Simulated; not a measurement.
# G0W0 run on Li2O (Fm-3m)

These are results of G0W0@PBE, plasmon-pole screening, hand-made PAW set at its accurate level, not measurements.

Input files:

```yaml
crystal:
  lattice:
    - [0.0, 2.22915, 2.22915]
    - [2.22915, 0.0, 2.22915]
    - [2.22915, 2.22915, 0.0]
  atoms:
    - { symbol: O, position: [0.0, 0.0, 0.0] }
    - { symbol: Li, position: [0.25, 0.25, 0.25] }
    - { symbol: Li, position: [0.75, 0.75, 0.75] }
basis:
  precision: f64
  xc_grid: 2
kpoints:
  mp_grid: { grid: [4, 4, 4], shift: [0, 0, 0] }
hamiltonian:
  xc: pbe
  dispersion: none
  pseudopotentials: { kind: paw, source: dft, level: accurate }
magnetization:
  spin_polarized: false
scf:
  lower_state_search: "off"
  max_iter: 200
  occupations: { method: fixed }
  convergence: { dr2_threshold: "1e-10 eV" }
output: {}
gw:
  n_empty_bands: 143
  ecut_chi: 200
  ecutfock_ratio: 2
  qp_bands: [v4, c2]
  plasmon_pole_fit_frequency: 22.31
```

Levels count from the highest filled Kohn-Sham level listed; ε_QP = ε_KS + Z(Σ − Vxc). VB is the top filled band, CB the lowest empty one. Points in brackets are given in fractions of the reciprocal vectors. The wave cutoff came out at 900 eV.

```csv
k,band,ε_KS (eV),Σx − Vxc (eV),Σc (eV),Z,ε_QP (eV)
Γ,VB,0.00,-5.59,3.67,0.79,-1.52
Γ,CB,6.09,4.76,-3.58,0.85,7.08
"(0, -0.5, -0.5)",CB,5.19,4.43,-3.49,0.86,6.00
Γ,CB+1,12.55,5.75,-4.15,0.86,13.93
```

The gap (from Γ to k = (0, -0.5, -0.5)) opens from 5.19 eV to 7.52 eV.

Electronic (ion-clamped) dielectric constant on this mesh, from the head of the inverse dielectric matrix: 2.8.

The cell is a model at fixed atoms and needn't be the relaxed known crystal. The mesh is coarse, so these are values at the stated settings, not converged ones. Band sums or response are cut, so the gap isn't at its basis limit. The gap is read on the mesh, and the crystal's band edges can lie off it.
